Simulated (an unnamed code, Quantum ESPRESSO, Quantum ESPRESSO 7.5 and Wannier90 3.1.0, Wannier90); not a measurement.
# Ballistic channels from Wannier functions: armchair graphene ribbon, 6 dimer lines

Aim: a Wannier model and the conductance steps that follow from it, for this wire: armchair graphene ribbon, 6 dimer lines.

Calculated with Quantum ESPRESSO 7.5 and Wannier90 3.1.0; plane-wave DFT, PBE, GBRV ultrasoft pseudopotentials.

**1. Set-up**

The cell holds 16 atoms: 12 C and 4 H. Cell: a = 16.037 Å, b = 9.000 Å, c = 4.260 Å, α = 90.0°, β = 90.0°, γ = 90.0°. It derives from C. Vacuum lies along a and b. The structure's axis is c.

**2. Ground state**

The input, scf.in:

```
&control
  prefix = 'scf'
  outdir = './out'
  pseudo_dir = './pseudo'
  calculation = 'scf'
  tprnfor = .true.
/
&system
  ibrav = 0
  nat = 16
  ntyp = 2
  ecutwfc = 34
  ecutrho = 170
  occupations = 'smearing'
  smearing = 'mv'
  degauss = 0.005
/
&electrons
  conv_thr = 1e-07
  mixing_beta = 0.4
  electron_maxstep = 120
  mixing_mode = 'local-TF'
/
ATOMIC_SPECIES
  C   12.0110  c_pbe_v1.2.uspp.F.UPF
  H   1.0080  h_pbe_v1.4.uspp.F.UPF
CELL_PARAMETERS angstrom
  16.03671574711959 0.00000000000000 0.00000000000000
  0.00000000000000 9.00000000000000 0.00000000000000
  0.00000000000000 0.00000000000000 4.26000000000000
ATOMIC_POSITIONS crystal
  C   -0.191709464000 0.000000000000 0.000000000000
  C   -0.038341893000 0.000000000000 0.000000000000
  C   0.115025679000 0.000000000000 0.000000000000
  H   0.250572370000 0.000000000000 0.038732394400
  H   -0.250572370000 0.000000000000 0.127934272300
  C   -0.115025679000 0.000000000000 0.166666666700
  C   0.038341893000 0.000000000000 0.166666666700
  C   0.191709464000 0.000000000000 0.166666666700
  C   -0.115025679000 0.000000000000 0.500000000000
  C   0.038341893000 0.000000000000 0.500000000000
  C   0.191709464000 0.000000000000 0.500000000000
  H   -0.250572370000 0.000000000000 0.538732394400
  H   0.250572370000 0.000000000000 0.627934272300
  C   -0.191709464000 0.000000000000 0.666666666700
  C   -0.038341893000 0.000000000000 0.666666666700
  C   0.115025679000 0.000000000000 0.666666666700
K_POINTS automatic
  1 1 16 0 0 0
```

The run is started by

```console
$ OMP_NUM_THREADS=1 mpirun -n 2 pw.x -nk 1 -in scf.in > scf.out
```

The log of the run:

```text
Program PWSCF v.7.5 starts
[citation notice left out]

     Parallel version (MPI & OpenMP), running on       2 processor cores
     Number of MPI processes:                 2
     Threads/MPI process:                     1

     MPI processes distributed on     1 nodes
[...]
Current dimensions of program PWSCF are:
     Max number of different atomic species (ntypx) = 10
     Max number of k-points (npk) =  40000
     Max angular momentum in pseudopotentials (lmaxx) =  4
     Message from routine setup:
     using ibrav=0 with symmetry is DISCOURAGED, use correct ibrav instead

     R & G space division:  proc/nbgrp/npool/nimage =       2
     Subspace diagonalization in iterative solution of the eigenvalue problem:
     a serial algorithm will be used

     Parallelization info
     --------------------
     sticks:   dense  smooth     PW     G-vecs:    dense   smooth      PW
     Min        3489    2789    794                77657    55509    8407
     Max        3490    2790    795                77658    55510    8408
     Sum        6979    5579   1589               155315   111019   16815

     Using Slab Decomposition

     bravais-lattice index     =            0
     lattice parameter (alat)  =      30.3050  a.u.
     unit-cell volume          =    4149.1978 (a.u.)^3
     number of atoms/cell      =           16
     number of atomic types    =            2
     number of electrons       =        52.00
     number of Kohn-Sham states=           31
     kinetic-energy cutoff     =      34.0000  Ry
     charge density cutoff     =     170.0000  Ry
     scf convergence threshold =      1.0E-07
     mixing beta               =       0.4000
     number of iterations used =            8  local-TF  mixing
     Exchange-correlation=  SLA  PW   PBX  PBC
                           (   1   4   3   4   0   0   0)

     celldm(1)=  30.305001  celldm(2)=   0.000000  celldm(3)=   0.000000
     celldm(4)=   0.000000  celldm(5)=   0.000000  celldm(6)=   0.000000

     crystal axes: (cart. coord. in units of alat)
               a(1) = (   1.000000   0.000000   0.000000 )
               a(2) = (   0.000000   0.561212   0.000000 )
               a(3) = (   0.000000   0.000000   0.265640 )

     reciprocal axes: (cart. coord. in units 2 pi/alat)
               b(1) = (  1.000000  0.000000  0.000000 )
               b(2) = (  0.000000  1.781857  0.000000 )
               b(3) = (  0.000000  0.000000  3.764487 )

     PseudoPot. # 1 for C  read from file:
     ./pseudo/c_pbe_v1.2.uspp.F.UPF
     Pseudo is Ultrasoft + core correction, Zval =  4.0
     Generated by new atomic code, or converted to UPF format
     Using radial grid of  721 points,  4 beta functions with:
                l(1) =   0
                l(2) =   0
                l(3) =   1
                l(4) =   1
     Q(r) pseudized with  8 coefficients,  rinner =    1.100   1.100   1.100

     PseudoPot. # 2 for H  read from file:
     ./pseudo/h_pbe_v1.4.uspp.F.UPF
     Pseudo is Ultrasoft, Zval =  1.0
     Generated by new atomic code, or converted to UPF format
     Using radial grid of  615 points,  2 beta functions with:
                l(1) =   0
                l(2) =   0
     Q(r) pseudized with  8 coefficients,  rinner =    0.700

     atomic species   valence    mass     pseudopotential
     C                 4.00    12.01100     C ( 1.00)
     H                 1.00     1.00800     H ( 1.00)

      8 Sym. Ops., with inversion, found ( 6 have fractional translation)

   Cartesian axes

     site n.     atom                  positions (alat units)
         1        C      tau(   1) = (  -0.1917095   0.0000000   0.0000000  )
         2        C      tau(   2) = (  -0.0383419   0.0000000   0.0000000  )
         3        C      tau(   3) = (   0.1150257   0.0000000   0.0000000  )
         4        H      tau(   4) = (   0.2505724   0.0000000   0.0102889  )
         5        H      tau(   5) = (  -0.2505724   0.0000000   0.0339845  )
         6        C      tau(   6) = (  -0.1150257   0.0000000   0.0442734  )
         7        C      tau(   7) = (   0.0383419   0.0000000   0.0442734  )
         8        C      tau(   8) = (   0.1917095   0.0000000   0.0442734  )
         9        C      tau(   9) = (  -0.1150257   0.0000000   0.1328202  )
        10        C      tau(  10) = (   0.0383419   0.0000000   0.1328202  )
        11        C      tau(  11) = (   0.1917095   0.0000000   0.1328202  )
        12        H      tau(  12) = (  -0.2505724   0.0000000   0.1431091  )
        13        H      tau(  13) = (   0.2505724   0.0000000   0.1668047  )
        14        C      tau(  14) = (  -0.1917095   0.0000000   0.1770936  )
        15        C      tau(  15) = (  -0.0383419   0.0000000   0.1770936  )
        16        C      tau(  16) = (   0.1150257   0.0000000   0.1770936  )

     number of k points=     9  Marzari-Vanderbilt smearing, width (Ry)=  0.0050
                       cart. coord. in units 2pi/alat
        k(    1) = (   0.0000000   0.0000000   0.0000000), wk =   0.1250000
        k(    2) = (   0.0000000   0.0000000   0.2352805), wk =   0.2500000
        k(    3) = (   0.0000000   0.0000000   0.4705609), wk =   0.2500000
        k(    4) = (   0.0000000   0.0000000   0.7058414), wk =   0.2500000
        k(    5) = (   0.0000000   0.0000000   0.9411218), wk =   0.2500000
        k(    6) = (   0.0000000   0.0000000   1.1764023), wk =   0.2500000
        k(    7) = (   0.0000000   0.0000000   1.4116827), wk =   0.2500000
        k(    8) = (   0.0000000   0.0000000   1.6469632), wk =   0.2500000
        k(    9) = (   0.0000000   0.0000000  -1.8822436), wk =   0.1250000

     Dense  grid:   155315 G-vectors     FFT dimensions: ( 125,  72,  36)

     Smooth grid:   111019 G-vectors     FFT dimensions: ( 120,  64,  30)

     Estimated max dynamical RAM per process >     181.93 MB

     Estimated total dynamical RAM >     363.86 MB

     Initial potential from superposition of free atoms

     starting charge      51.9995, renormalised to      52.0000

     negative rho (up, down):  5.132E-05 0.000E+00
     Starting wfcs are   52 randomized atomic wfcs

     total cpu time spent up to now is        1.7 secs

     per-process dynamical memory:    90.7 Mb

     Self-consistent Calculation

     iteration #  1     ecut=    34.00 Ry     beta= 0.40
     Davidson diagonalization with overlap
     ethr =  1.00E-02,  avg # of iterations =  2.0

     negative rho (up, down):  2.916E-07 0.000E+00

     total cpu time spent up to now is        5.0 secs

     total energy              =    -142.90798040 Ry
[...]
total energy              =    -142.50751334 Ry
     estimated scf accuracy    <       0.02584412 Ry

     iteration #  7     ecut=    34.00 Ry     beta= 0.40
[...]
negative rho (up, down):  1.106E-02 0.000E+00

[...]
total energy              =    -142.51090492 Ry
     estimated scf accuracy    <       0.00536194 Ry

     iteration #  8     ecut=    34.00 Ry     beta= 0.40
[...]
negative rho (up, down):  3.159E-02 0.000E+00

[...]
total energy              =    -142.51186472 Ry
     estimated scf accuracy    <       0.00197847 Ry

     iteration #  9     ecut=    34.00 Ry     beta= 0.40
[...]
c_bands:  1 eigenvalues not converged
[...]
negative rho (up, down):  1.381E-02 0.000E+00

[...]
total energy              =    -142.51147209 Ry
     estimated scf accuracy    <       0.00089358 Ry

     iteration # 10     ecut=    34.00 Ry     beta= 0.40
[...]
c_bands:  1 eigenvalues not converged
     c_bands:  1 eigenvalues not converged
[...]
negative rho (up, down):  7.893E-03 0.000E+00

[...]
total energy              =    -142.51145286 Ry
     estimated scf accuracy    <       0.00010150 Ry

     iteration # 11     ecut=    34.00 Ry     beta= 0.40
[...]
negative rho (up, down):  1.454E-03 0.000E+00

[...]
total energy              =    -142.51135278 Ry
     estimated scf accuracy    <       0.00003173 Ry

     iteration # 12     ecut=    34.00 Ry     beta= 0.40
[...]
c_bands:  1 eigenvalues not converged
[...]
negative rho (up, down):  1.324E-03 0.000E+00

[...]
total energy              =    -142.51135901 Ry
     estimated scf accuracy    <       0.00001060 Ry

     iteration # 13     ecut=    34.00 Ry     beta= 0.40
[...]
negative rho (up, down):  1.213E-03 0.000E+00

[...]
total energy              =    -142.51135683 Ry
     estimated scf accuracy    <       0.00000517 Ry

     iteration # 14     ecut=    34.00 Ry     beta= 0.40
[...]
negative rho (up, down):  9.744E-04 0.000E+00

[...]
total energy              =    -142.51135844 Ry
     estimated scf accuracy    <       0.00000100 Ry

     iteration # 15     ecut=    34.00 Ry     beta= 0.40
[...]
negative rho (up, down):  9.647E-04 0.000E+00

[...]
total energy              =    -142.51135830 Ry
     estimated scf accuracy    <       0.00000054 Ry

     iteration # 16     ecut=    34.00 Ry     beta= 0.40
[...]
negative rho (up, down):  9.986E-04 0.000E+00

[...]
total energy              =    -142.51135840 Ry
     estimated scf accuracy    <       0.00000013 Ry

     iteration # 17     ecut=    34.00 Ry     beta= 0.40
[...]
negative rho (up, down):  9.269E-04 0.000E+00

[...]
total energy              =    -142.51135848 Ry
     estimated scf accuracy    <       0.00000017 Ry

     iteration # 18     ecut=    34.00 Ry     beta= 0.40
[...]
negative rho (up, down):  9.259E-04 0.000E+00

[...]
End of self-consistent calculation

          k = 0.0000 0.0000 0.0000 ( 13933 PWs)   bands (ev):

   -20.9786 -19.7818 -18.0285 -15.9192 -15.7485 -14.7852 -14.6694 -14.3905
   -13.0860 -12.0481 -11.3611 -11.0546 -10.3238  -9.3582  -9.0406  -8.8150
    -8.7387  -7.7325  -7.1419  -6.7106  -5.7976  -5.5116  -5.3110  -3.7291
    -3.4903  -2.3488  -1.4203  -0.3519  -0.2448   0.9633   1.5252

          k = 0.0000 0.0000 0.2353 ( 13899 PWs)   bands (ev):

   -20.9555 -19.7591 -18.0070 -16.0918 -15.8944 -15.0728 -14.4262 -14.0296
   -13.2476 -11.9696 -11.1865 -11.1827 -10.2954  -9.2352  -9.0131  -8.9191
    -8.7026  -7.7063  -7.0832  -6.7902  -5.7764  -5.5455  -5.3644  -3.8884
    -3.5030  -2.6318  -1.1419  -0.2643  -0.1663   0.9944   1.5567

          k = 0.0000 0.0000 0.4706 ( 13903 PWs)   bands (ev):

   -20.8864 -19.6911 -17.9427 -16.6407 -15.8698 -15.5998 -13.7882 -13.6326
   -13.5969 -11.8017 -11.4200 -10.7901 -10.2058  -9.1726  -8.9779  -8.9308
    -8.5813  -7.6277  -7.0072  -6.9627  -5.7129  -5.6638  -5.5179  -4.2860
    -3.5443  -3.1406  -0.6453  -0.3102   0.3078   1.0879   1.5193

          k = 0.0000 0.0000 0.7058 ( 13925 PWs)   bands (ev):

   -20.7713 -19.5780 -17.8364 -17.2023 -16.1244 -15.8396 -13.9814 -13.3197
   -13.0795 -12.0021 -11.1861 -10.4076 -10.0328  -9.4442  -8.7939  -8.7399
    -8.3575  -7.4973  -7.3151  -6.8725  -5.8940  -5.7532  -5.6087  -4.7956
    -3.6831  -3.6218  -0.3559  -0.1193   0.9411   1.2439   1.8093

          k = 0.0000 0.0000 0.9411 ( 13899 PWs)   bands (ev):

   -20.6105 -19.4201 -17.7396 -17.6902 -16.6286 -15.8435 -14.2931 -13.1090
   -12.3531 -12.3308 -10.6719 -10.3128  -9.8477  -9.4019  -8.6030  -8.5413
    -8.1127  -7.6522  -7.3155  -6.8752  -6.2454  -6.0471  -5.4660  -5.3397
    -4.2202  -3.7432  -0.3689   0.4041   1.4619   1.5868   1.6496

          k = 0.0000 0.0000 1.1764 ( 13883 PWs)   bands (ev):

   -20.4042 -19.2179 -18.2429 -17.5143 -17.0951 -15.9376 -14.4585 -13.1356
   -12.4418 -11.6292 -10.5662 -10.0817  -9.6422  -8.9979  -8.3967  -8.3588
    -8.1104  -7.7685  -7.0834  -7.0003  -6.7004  -6.3772  -5.8799  -5.2887
    -4.7371  -3.9106  -0.3236   0.9161   1.2317   1.7406   2.3171

[...]
the Fermi energy is    -1.9451 ev

!    total energy              =    -142.51135850 Ry
     estimated scf accuracy    <          8.6E-09 Ry
     smearing contrib. (-TS)   =       0.00000000 Ry
     internal energy E=F+TS    =    -142.51135850 Ry

     The total energy is F=E-TS. E is the sum of the following terms:
     one-electron contribution =    -726.92720684 Ry
     hartree contribution      =     372.32458216 Ry
     xc contribution           =     -46.31732511 Ry
     ewald contribution        =     258.40859128 Ry

     convergence has been achieved in  18 iterations

     negative rho (up, down):  9.259E-04 0.000E+00

     Forces acting on atoms (cartesian axes, Ry/au):

     atom    1 type  1   force =     0.02255459   -0.00000000   -0.07627683
     atom    2 type  1   force =    -0.01765446    0.00000000   -0.00342322
     atom    3 type  1   force =     0.01857818   -0.00000000    0.03388470
     atom    4 type  2   force =     0.00144099    0.00000000    0.00867691
     atom    5 type  2   force =    -0.00144099    0.00000000   -0.00867691
     atom    6 type  1   force =    -0.01857818   -0.00000000   -0.03388470
     atom    7 type  1   force =     0.01765446    0.00000000    0.00342322
     atom    8 type  1   force =    -0.02255459   -0.00000000    0.07627683
     atom    9 type  1   force =    -0.01857818    0.00000000    0.03388470
     atom   10 type  1   force =     0.01765446    0.00000000   -0.00342322
     atom   11 type  1   force =    -0.02255459    0.00000000   -0.07627683
     atom   12 type  2   force =    -0.00144099    0.00000000    0.00867691
     atom   13 type  2   force =     0.00144099    0.00000000   -0.00867691
     atom   14 type  1   force =     0.02255459    0.00000000    0.07627683
     atom   15 type  1   force =    -0.01765446    0.00000000    0.00342322
     atom   16 type  1   force =     0.01857818    0.00000000   -0.03388470

     Total force =     0.181339     Total SCF correction =     0.000176

[...]
=------------------------------------------------------------------------------=
   JOB DONE.
=------------------------------------------------------------------------------=
```

The job ended after 56 s (2 MPI ranks of Arm Neoverse V2, shared host; peak memory 0.32 GiB; 1.9 min of CPU time).

Read from the output:

```
free energy  : -1938.9658 eV
Fermi energy : -1.945 eV
```

The program's own clock; routines nest. Time by routine:

```csv
routine,wall time (s),calls
PWSCF,55.25,1
electrons,52.9,1
c_bands,40.25,18
cegterg,39.22,162
h_psi,28,830
fftw,22.42,31028
vloc_psi,20.89,830
sum_band,6.81,18
calbec,5.02,1028
mix_rho,3.92,18
add_vuspsi,3.54,830
s_psi,3.51,830
h_psi:calbec,3.46,830
ffts,1.99,1802
```

The run needed 18 iterations to bring the estimated error under 1e-07 Ry; the largest force on any atom, held or free, is 2.05 eV/Å.

**3. Full uniform mesh without symmetry**

Wannier90 needs the states on a whole uniform mesh, listed point by point, without symmetry.

nscf.in is the input of step 2 with these lines changed:

```diff
@@ -1,7 +1,6 @@
 &control
-  prefix = 'scf'
+  prefix = 'nscf'
   outdir = './out'
   pseudo_dir = './pseudo'
-  calculation = 'scf'
-  tprnfor = .true.
+  calculation = 'nscf'
 /
@@ -16,5 +15,8 @@
   degauss = 0.005
+  nosym = .true.
+  noinv = .true.
+  nbnd = 44
 /
 &electrons
-  conv_thr = 1e-07
+  conv_thr = 1e-09
   mixing_beta = 0.4
@@ -22,2 +24,3 @@
   mixing_mode = 'local-TF'
+  diago_full_acc = .true.
 /
@@ -47,3 +50,11 @@
   C   0.115025679000 0.000000000000 0.666666666700
-K_POINTS automatic
-  1 1 16 0 0 0
+K_POINTS crystal
+8
+  0.0000000000 0.0000000000 0.0000000000 0.125
+  0.0000000000 0.0000000000 0.1250000000 0.125
+  0.0000000000 0.0000000000 0.2500000000 0.125
+  0.0000000000 0.0000000000 0.3750000000 0.125
+  0.0000000000 0.0000000000 0.5000000000 0.125
+  0.0000000000 0.0000000000 0.6250000000 0.125
+  0.0000000000 0.0000000000 0.7500000000 0.125
+  0.0000000000 0.0000000000 0.8750000000 0.125
```

The run is started by

```console
$ cp -r out/scf.save out/nscf.save
$ cp out/scf.xml out/nscf.xml
$ OMP_NUM_THREADS=1 mpirun -n 2 pw.x -nk 1 -in nscf.in > nscf.out
```

The log of the run:

```text
[banner, memory and clock lines left out]
Program PWSCF v.7.5 starts
[citation notice left out]

[...]
bravais-lattice index     =            0
     lattice parameter (alat)  =      30.3050  a.u.
     unit-cell volume          =    4149.1978 (a.u.)^3
     number of atoms/cell      =           16
     number of atomic types    =            2
     number of electrons       =        52.00
     number of Kohn-Sham states=           44
     kinetic-energy cutoff     =      34.0000  Ry
     charge density cutoff     =     170.0000  Ry
     Exchange-correlation=  SLA  PW   PBX  PBC
                           (   1   4   3   4   0   0   0)

[...]
PseudoPot. # 1 for C  read from file:
     ./pseudo/c_pbe_v1.2.uspp.F.UPF
     Pseudo is Ultrasoft + core correction, Zval =  4.0
     Generated by new atomic code, or converted to UPF format
     Using radial grid of  721 points,  4 beta functions with:
                l(1) =   0
                l(2) =   0
                l(3) =   1
                l(4) =   1
     Q(r) pseudized with  8 coefficients,  rinner =    1.100   1.100   1.100

     PseudoPot. # 2 for H  read from file:
     ./pseudo/h_pbe_v1.4.uspp.F.UPF
     Pseudo is Ultrasoft, Zval =  1.0
     Generated by new atomic code, or converted to UPF format
     Using radial grid of  615 points,  2 beta functions with:
                l(1) =   0
                l(2) =   0
     Q(r) pseudized with  8 coefficients,  rinner =    0.700

     atomic species   valence    mass     pseudopotential
     C                 4.00    12.01100     C ( 1.00)
     H                 1.00     1.00800     H ( 1.00)

     No symmetry found

[...]
number of k points=     8  Marzari-Vanderbilt smearing, width (Ry)=  0.0050
[...]
Dense  grid:   155315 G-vectors     FFT dimensions: ( 125,  72,  36)

     Smooth grid:   111019 G-vectors     FFT dimensions: ( 120,  64,  30)

     The potential is recalculated from file :
     ./out/nscf.save/charge-density

     negative rho (up, down):  9.259E-04 0.000E+00
     Starting wfcs are   52 randomized atomic wfcs

     Band Structure Calculation
     Davidson diagonalization with overlap

     ethr =  1.92E-12,  avg # of iterations = 62.8

     End of band structure calculation

          k = 0.0000 0.0000 0.0000 ( 13933 PWs)   bands (ev):

   -20.9781 -19.7815 -18.0284 -15.9192 -15.7480 -14.7847 -14.6691 -14.3902
   -13.0858 -12.0478 -11.3608 -11.0544 -10.3239  -9.3580  -9.0401  -8.8150
    -8.7386  -7.7322  -7.1418  -6.7107  -5.7976  -5.5111  -5.3107  -3.7286
    -3.4902  -2.3485  -1.4200  -0.3514  -0.2447   0.9633   1.3956   1.5255
     2.4428   2.4730   2.7975   2.8342   3.1710   3.4234   3.6492   3.9810
     4.5418   4.9380   4.9836   5.1129

          k = 0.0000 0.0000 0.4706 ( 13903 PWs)   bands (ev):

   -20.8859 -19.6908 -17.9426 -16.6401 -15.8697 -15.5995 -13.7876 -13.6324
   -13.5967 -11.8015 -11.4198 -10.7898 -10.2059  -9.1725  -8.9776  -8.9303
    -8.5812  -7.6275  -7.0073  -6.9626  -5.7129  -5.6634  -5.5177  -4.2855
    -3.5442  -3.1404  -0.6450  -0.3101   0.3083   1.0880   1.5192   1.6519
     2.2027   2.5666   2.9581   2.9592   3.3195   3.5497   3.7745   4.1107
     4.6565   5.0598   5.1198   5.1422

[...]
the Fermi energy is    -1.9192 ev
     (compare with:    -1.9451 eV, computed in scf)

[...]
```

The job ended after 40 s (2 MPI ranks; peak memory 0.21 GiB).

Read from the output:

```
Fermi energy : -1.919 eV
```

The program's own clock; routines nest. Time by routine:

```csv
routine,wall time (s),calls
PWSCF,39.09,1
electrons,38.76,1
c_bands,38.76,1
cegterg,37.43,29
h_psi,22.55,539
vloc_psi,17.01,539
fftw,15.4,20654
add_vuspsi,2.71,539
s_psi,2.7,539
h_psi:calbec,2.69,539
calbec,2.68,539
cdiaghg,0.96,510
init_run,0.24,1
g_psi,0.24,502
```

(Continued in part 2 of 4.)

[Logs are printed without paths, hosts, clocks, repeated set-up lines and the standing remarks that a program may print on its own settings, such as how far it seeks lower states.]

[Hosts, paths, dates, database ids (printed as entryN), source tags and the programs' standing remarks are cut or masked in the printed files.]

[Maps of the electrostatic potential energy from the unnamed code leave out the sawtooth potential of an applied field or a dipole correction, so their vacuum need not be flat; planar profiles and work functions include it.]
